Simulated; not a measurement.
Q: Write an input for a single-point calculation of PdSb with PBEsol (scalar-relativistic), a cutoff of 420 eV (density cutoff 4 times that), a Γ-centred 10×10×10 mesh and Gaussian smearing of 0.05 eV, without spin polarisation. Forces, stress and eigenvalues are wanted. The structure:
```
Pd Sb
1.0
     0.0000000000    2.7118364662    2.7118364662
     2.7118364662    0.0000000000    2.7118364662
     2.7118364662    2.7118364662    0.0000000000
Pd Sb
1 1
Direct
  0.5000000000 0.5000000000 0.5000000000
  0.0000000000 0.0000000000 0.0000000000
```

A: 
```yaml
crystal:
  lattice:
    - [0.0, 2.7118364662, 2.7118364662]
    - [2.7118364662, 0.0, 2.7118364662]
    - [2.7118364662, 2.7118364662, 0.0]
  atoms:
    - { symbol: Pd, position: [0.5, 0.5, 0.5] }
    - { symbol: Sb, position: [0.0, 0.0, 0.0] }
basis:
  ecutwfc: 420
  ecutrho_ratio: 4
kpoints:
  mp_grid: { grid: [10, 10, 10] }
hamiltonian:
  xc: pbesol
scf:
  occupations: { method: gaussian, width: 0.05 }
output:
  forces: true
  stress: true
  eigenvalues: true
```

Launched as:
```sh
dft run input.yaml --threads 4 --pin off --max-ram 4096MiB --backend cpu --events-out ev --progress --plain --runs-dir out
```

Run as written, it has 33 valence electrons, 749 plane waves at Γ, 48 symmetry operations and 47 irreducible k-points; it took 6 SCF iterations in all. It ran for 1.4 s on 4 threads of Arm Neoverse N1, with other jobs on the host, peak memory 0.41 GiB.

This is a trial structure; measured cells of the compound in the Crystallography Open Database are in space group P63/mmc.
